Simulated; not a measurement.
# Charge transition levels of Si started on a K site in cubic perovskite KTaO3

Supercell of 40 atoms (a = 7.971 Å, b = 7.971 Å, c = 7.971 Å, α = 90.00°, β = 90.00°, γ = 90.00°), the single k point (¼, ¼, ¼) without its symmetry partners, the program with PAW and plane waves, without spin–orbit coupling. Each charge state was relaxed with PBEsol; other functionals are single points on PBEsol atoms; where several starts ran, each row takes the lowest. The valence top and gap of the host come from its small cell on a dense mesh, with the band extrema sought between the mesh points, lined up by the mean potential. Energies hold the monopole and alignment terms (assumed dielectric constant 200) and put the Fermi level at the host's valence top.

PBEsol (host gap 2.13 eV):

```
charge  energy less that of q = +3 (eV)  moment (μB)  nearest atoms to the placed atom or the middle of the vacant sites (Å)
    +3                            0.000  0 (no spin)                         O 1.69, O 1.69, O 1.69, O 1.69, K 2.79, Ta 2.96
    +2                            2.504          1.0                         O 1.72, O 1.72, O 1.72, Ta 2.65, O 3.02, O 3.02
    +1                            3.544  0 (no spin)                         O 1.87, O 1.88, O 1.89, Ta 2.74, O 2.98, O 2.98
    0*                            6.427          1.0                         O 1.88, O 1.88, O 1.89, Ta 2.70, O 3.00, O 3.00
```

Question: Where do the PBEsol transition levels lie? A level (q/q′) is [E(q′) − E(q)]/(q − q′).

Answer: Among the charges computed, from the valence top: (+3/+1) at 1.77 eV; (+1/0) at 2.88 eV (with a starred state), above the gap. The state +2 is never the lowest among those computed.

Question: With a host gap of 3.59 eV, estimate where HSE06 puts the levels of the charges +3, +2, +1.

Answer: Among the charges computed, from the valence top: (+3/+1) at 2.88 eV. The state +2 is never the lowest among those computed.

HSE06 (host gap 3.59 eV):

| charge | energy less that of q = +3 (eV) | moment (μB) | nearest atoms to the placed atom or the middle of the vacant sites (Å) |
| --- | --- | --- | --- |
| +3 | 0.000 | 0 (no spin) | O 1.69, O 1.69, O 1.69, O 1.69, K 2.79, Ta 2.96 |
| +2 | 3.557 | 1.0 | O 1.72, O 1.72, O 1.72, Ta 2.65, O 3.02, O 3.02 |
| +1 | 5.750 | 0 (no spin) | O 1.87, O 1.88, O 1.89, Ta 2.74, O 2.98, O 2.98 |

Question: By HSE06 the formation energies against the elements at the valence top are -5.42 eV (q = +3), -1.87 eV (q = +2), 0.32 eV (q = +1). Which of these states is stable with the Fermi level 2.69 eV above the valence top?

Answer: E(q) + q·E_F gives 2.65 eV (q = +3), 3.51 eV (q = +2), 3.01 eV (q = +1), so q = +3 (charges beyond the list could lie lower).

* the charge sits partly or wholly in a band of the host, so this cell can't place a level with this state, and a match or miss with it says little.

A level within a few tenths of an eV of an edge may be shallow, or near the edge only because that functional's gap is too small. A cell of this size at one k point can't place a shallow carrier.

Semilocal functionals tend to spread a hole or an electron that a hybrid traps, and a hybrid on PBEsol atoms lacks the distortion that traps it.

The ideal cubic host may itself distort around the defect, which enters these energies.

By PBEsol the host's top filled band at this k point lies 0.18 eV below the valence top and its lowest empty band 0.80 eV above the conduction edge. A charge in those bands shifts the levels by as much, and the point-charge term doesn't apply to it.

A level outside the gap means that one of its two charge states isn't stable for a Fermi level in the gap, in this cell.

Silicon on the K site acts as a negative-U centre: both functionals take it from +3 straight to +1, with the level in the upper part of the gap. The +3 state fits Si(IV), held by four short Si–O bonds of 1.69 Å. Adding electrons removes one of these contacts and stretches the other three, to 1.87–1.89 Å in the +1 state. This suggests Si(II) with a 3s-like lone pair, perhaps mixed with 5d states of the nearby Ta. Pairing the electrons in such an orbital, together with the change in bonding, repays their repulsion and leaves +2 unstable against disproportionation. The higher level in HSE06, measured from the valence top, probably reflects in part a lowering of the O 2p valence band.

Silicon here is thus a triple donor only while the Fermi level lies below the (+3/+1) level; above it, two of the three electrons stay bound at the defect. The negative formation energies against the elements don't show that silicon dissolves readily, since competing silica or silicates would bind it far more strongly than elemental silicon does.

Wall time of the runs: PBEsol single point (7 runs), 0.3 to 7.3 s each on 7 to 8 threads, plus one NVIDIA GB300 GPU for 3 of the runs; HSE06 single point (10 runs), 3.9 s to 7.6 min each on 2 to 8 threads, plus one NVIDIA GB200 or GB300 GPU for 3 of the runs; PBEsol relaxation (4 runs, 40 atoms), 6.9 s to 1.8 min each on 7 to 8 threads, plus one NVIDIA GB200 GPU for one of the runs. They ran on 2 to 8 threads of Arm Neoverse V2 (where recorded), plus one NVIDIA GB200 or GB300 GPU for 7 of the runs. Each time covers all that its run computed. Some machines were shared, so the times are rough. The program was a development build.
